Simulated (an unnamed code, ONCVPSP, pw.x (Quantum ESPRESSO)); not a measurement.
**W (Z = 74): does the ONCV potential hold in the solid?**

ONCVPSP 4.0.1.1 (patched build) input, shortened (lines: element, Z, core and valence counts, functional; n l f; lmax; l rc ep ncon nbas qcut; lloc lpopt rc5 dvloc0; l nproj debl; icmod fcfact rcfact), PBE, scalar-relativistic:

```
  W 74.00   10    4        4      upf
    1    0    2.00
    2    0    2.00
    2    1    6.00
    3    0    2.00
    3    1    6.00
    3    2   10.00
    4    0    2.00
    4    1    6.00
    4    2   10.00
    4    3   14.00
    5    0    2.00
    5    1    6.00
    5    2    4.00
    6    0    2.00
    2
    0    1.85    0.00    4    8    5.00
    1    1.90    0.00    4    8    7.50
    2    2.05    0.00    3    6    6.00
    4    5    1.60   -1.00
    0    2    1.10
    1    3    3.20
    2    1    3.90
    4    0.55    0.00
```

Atomic tests: cutoffs needed: 13 Ha and 29 Ha (the cutoffs (Ha) at which the residual kinetic energy of the hardest occupied pseudo-wave falls to 1 and 0.1 mHa per electron); ghost test: no bound ghost flagged; no localised positive-energy state flagged; largest excitation error: -11 meV (all-electron minus pseudo) for 5s2 5p6 5d4 6s0, out of 4 test configurations.

Crystal test: bcc W in pw.x 7.5, no spin, 14³ k-points, Fermi–Dirac smearing 0.01 Ry, cutoffs 70/280 Ry. The reference is all-electron LAPW (unnamed code) with the same functional, mesh and smearing; V0 and B0 come from Birch–Murnaghan fits to the pressures at five volumes. Errors are pseudo minus all-electron; Δ is the rms difference of the E(V) curves that follow from these fits, minima aligned, over ±6 % about the mean V0. Mesh and smearing are coarse, so the numbers serve the comparison and aren't converged zero-temperature values; the lattice is a test structure that the element need not adopt.

```json
{"V (Å³/atom)": "15.323", "P all-electron (GPa)": "17.51", "P pseudo (GPa)": "13.54"}
{"V (Å³/atom)": "15.727", "P all-electron (GPa)": "8.35", "P pseudo (GPa)": "4.77"}
{"V (Å³/atom)": "16.130", "P all-electron (GPa)": "0.30", "P pseudo (GPa)": "-2.95"}
{"V (Å³/atom)": "16.533", "P all-electron (GPa)": "-6.79", "P pseudo (GPa)": "-9.74"}
{"V (Å³/atom)": "16.936", "P all-electron (GPa)": "-13.02", "P pseudo (GPa)": "-15.71"}
```

All-electron: a0 = 3.184 Å (V0 = 16.15 Å³/atom), B0 = 300.6 GPa.

Pseudopotential: mean pressure error (GPa): -3.29; a0 (Å): 3.173; a0 error (%): -0.37; B0 error (%): +0.2; Δ (meV/atom): 11.7.

Task: At the middle volume, how do free energy and pressure move when the wave cutoff is lowered (ecutrho kept at four times it)?

Result:

| cutoff (Ry) | shift of F (meV/atom) | shift of P (GPa) |
| --- | --- | --- |
| 32 | +60.1 | -1.29 |
| 42 | +13.1 | -0.60 |
| 56 | +2.7 | -0.02 |

The run at the middle volume (104 k-points, 8 iterations) took about 18 s on one core of a shared host (Neoverse-V2, 192 threads, 742 GiB, load 31).
